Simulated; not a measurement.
# Zn3CdSe4: which arrangement of Zn and Cd?

Computed with DFT PBE, scalar-relativistic, plane waves, PAW. All cells share a 420 eV cutoff and Γ-centred k meshes spaced about 0.3 Å⁻¹ or finer (0.25 for metals, 2π included). No spin polarisation.

Temperature and zero-point effects are left out. Each row is a relaxed arrangement of Zn and Cd on shared sites of the zinc blende type. The column n gives the unlike atoms among the 12 nearest shared sites, averaged over those sites; energies count from the lowest row.

```csv
row,space group,source,atoms,n (of 12),V (Å³/atom),gap on mesh (eV),ΔE (meV/atom)
1,R3m (No. 160),invented,8,3.00,25.02,0.75,10.5
2,P-4m2 (No. 115),invented,8,4.00,24.99,0.89,?
3,P-43m (No. 215),invented,8,6.00,25.01,0.92,4.9
4,I-42m (No. 121),invented,8,6.00,24.96,0.93,0.0
```

The cell of row 2:

```
CELL_PARAMETERS angstrom
4.12077 0.00000 0.00000
0.00000 4.12077 0.00000
0.00000 0.00000 11.77437
ATOMIC_POSITIONS crystal
Zn 0.50000 0.50000 0.73896
Zn 0.50000 0.50000 0.26104
Zn 0.00000 0.00000 0.50000
Cd 0.00000 0.00000 0.00000
Se 0.00000 0.50000 0.85754
Se 0.50000 0.00000 0.14246
Se 0.50000 0.00000 0.61945
Se 0.00000 0.50000 0.38055
```

Task: Estimate the missing energy, and say where the row ranks.

Result: 2.4 meV/atom, above row 4 and below row 3. The count n alone doesn't order these rows. Rows 3 and 4 share n and still differ by 4.9 meV/atom, so farther pairs, strain or a change of electronic state count too. Row 2: Zn on a site of symmetry 2mm is surrounded by 4 Se at 2.49–2.50 Å; Zn on a site of symmetry -4m2 is surrounded by 4 Se at 2.49 Å; around Cd lie 4 Se at 2.66 Å; Se on its first site has 2 Zn at 2.49 Å and 2 Cd at 2.66 Å; 1 more site not described.

Kohn–Sham gaps at this level usually fall short of measured ones. Only small cells were tried; in real samples the shared sites are often disordered. Some types were kept out of the candidates beforehand, so the set may lack a known form.

Time and hardware: 12 of the runs behind this (PBE cell relaxation; inputs of 8 to 16 atoms) took 9.9 s to 6.6 min of wall time each (median 61 s), on one thread of Intel Xeon 6975P-C (Granite Rapids). Launch command: `dft run input.yaml --threads 1 --pin off --max-ram 2560MiB --backend cpu --events-out ev --progress --plain --runs-dir out`. The hosts were shared, so the times are rough. The program was a development build.
